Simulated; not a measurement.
Theory: DFT PBE, scalar-relativistic, plane waves, PAW, and for the lanthanide a 4f-in-core norm-conserving potential. Settings: cutoff 690 eV, Γ-centred meshes spaced at most about 0.3 Å⁻¹, and about 0.25 Å⁻¹ or finer for metals (2π included), Gaussian smearing. No spin polarisation in the final relaxations.

All energies are static (0 K, no zero-point motion).

Compare these two cells of HoAs, each relaxed at this level.

A.

```xyz
2
Lattice="3.1596 0.0000 0.0000 0.0000 3.1596 0.0000 0.0000 0.0000 5.6381" Properties=species:S:1:pos:R:3 pbc="T T T"
Ho    1.5798    1.5798    2.8190
As    1.5798    1.5798    0.0000
```

B.

```xyz
2
Lattice="3.6911 0.0000 0.0000 0.0000 3.6911 0.0000 0.0000 0.0000 3.2276" Properties=species:S:1:pos:R:3 pbc="T T T"
Ho    1.8455    1.8455    1.6138
As    0.0000    0.0000    0.0000
```

**Question.** Which form is favoured at zero pressure, and by what margin per atom?

**Answer.** B is lower, by 1.22 eV/atom. A has space group P4/mmm (No. 123), 28.1 Å³/atom and no gap on its mesh; B has the tetragonally distorted caesium chloride type, space group P4/mmm (No. 123), 22.0 Å³/atom and no gap. Counting As atoms around Ho (those within 1.25 times the shortest such distance or 1.15 times the sum of covalent radii, 1.27 where that leaves under three), A has Ho 2 and B has Ho 8. The denser one is the lower, and pressure would at first widen the difference. In A, Ho is surrounded by 2 As at 2.82 Å and 4 Ho at 3.16 Å; around As lie 2 Ho at 2.82 Å and 4 As at 3.16 Å. In B, around Ho lie 8 As at 3.07 Å, 2 Ho at 3.23 Å and 4 Ho at 3.69 Å; As has 8 Ho at 3.07 Å, 2 As at 3.23 Å and 4 As at 3.69 Å. Both come from invented guesses. A third cell relaxed alike, in Fm-3m, lies 0.50 eV/atom below the lower of the two. The part of the Crystallography Open Database at hand lists HoAs in space group No. 225; sharing a group (Fm-3m) doesn't make a cell the listed structure.

Cells relaxed within their symmetry can be saddle points.

The lanthanide is trivalent by construction, without f bands, f moments or other valences.

Time and hardware: 3 of the runs behind this (PBE cell relaxation; inputs of 2 atoms) needed 61 s to 4.1 min of wall time each, on one thread of Arm Neoverse V1. Launch command: `dft run input.yaml --threads 1 --pin off --max-ram 2560MiB --backend cpu --events-out ev --progress --plain --runs-dir out`. The hosts were shared, so the times are rough. The program was a development build.
